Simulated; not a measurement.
Which arrangement of a defect in bixbyite In2O3 is lowest?

Calculated with an electronic-structure code (density functional theory, PAW, plane waves); no spin–orbit coupling unless a column names it. Supercell In30Cu2O48, charge 0, a = 10.161 Å, b = 10.161 Å, c = 10.161 Å, α = 90.00°, β = 90.00°, γ = 90.00°, the single k point (¼, ¼, ¼) without its symmetry partners. All starts hold the same atoms, so total energies compare directly. Each was relaxed with PBEsol in a fixed cell; other functionals are single points on PBEsol atoms.

Starts (places in fractions of the cell):
- start 1: Cu started on an In site and Cu started on an In site, 3.37 Å apart on the ideal sites at (0.534, 0.500, 0.250; 0.500, 0.250, 0.034)
- start 2: Cu started on an In site and Cu started on an In site, 3.36 Å apart on the ideal sites at (0.534, 0.500, 0.250; 0.750, 0.250, 0.250)
- start 3: Cu started on an In site and Cu started on an In site, 3.84 Å apart on the ideal sites at (0.534, 0.500, 0.250; 0.250, 0.250, 0.250)
- start 4: Cu started on an In site and Cu started on an In site, 8.80 Å apart on the ideal sites at (0.534, 0.500, 0.250; 0.034, 0.000, 0.750)

Problem. Which start is likely to end lowest, and by about how much?

Solution. PBEsol: start 2, by 0.07 eV over the next; r²SCAN: start 2, by 0.08 eV over the next.

```csv
start,PBEsol energy above the lowest (eV),r²SCAN energy above the lowest (eV),"moment (μB, PBEsol)",nearest atoms at the end (Å)
start 1,0.20,0.22,4.0,"O 2.02, O 2.05, O 2.09, O 2.11"
start 2,0.00,0.00,4.0,"O 2.03, O 2.06, O 2.07, O 2.08"
start 3,0.07,0.08,4.0,"O 2.03, O 2.07, O 2.07, O 2.10"
start 4,0.24,0.26,4.0,"O 2.04, O 2.04, O 2.09, O 2.09"
```

The functionals agree on the lowest. By r²SCAN the Boltzmann weight of the second against the lowest is about 0.4 at 1000 K, before site counts and vibrations. By r²SCAN, against the pair started farthest apart (start 4), the nearest (start 2) lies 0.26 eV lower; the far pair isn't yet free of its partner and images.

Nearest atoms count from the first placed atom, else from the first vacant site. Each end is a point of small forces, not tested as a minimum, and a lower structure may exist that no start reached.

Wall times with 80 atoms in the input: r2SCAN single point (4 runs), 6.2 to 6.7 s each; PBEsol relaxation (4 runs), 5.3 to 8.2 s each. They ran on one NVIDIA GB200 GPU, with 8 threads of Arm Neoverse V2. Launch command: `dft run in.yaml --threads 8 --pin off --max-ram 118750MiB --runs-dir r --events-out ev --progress --plain --backend cuda --devices 0, --max-vram 170GiB`. Each time covers all that its run computed. The hosts were shared, and the program was a development build.
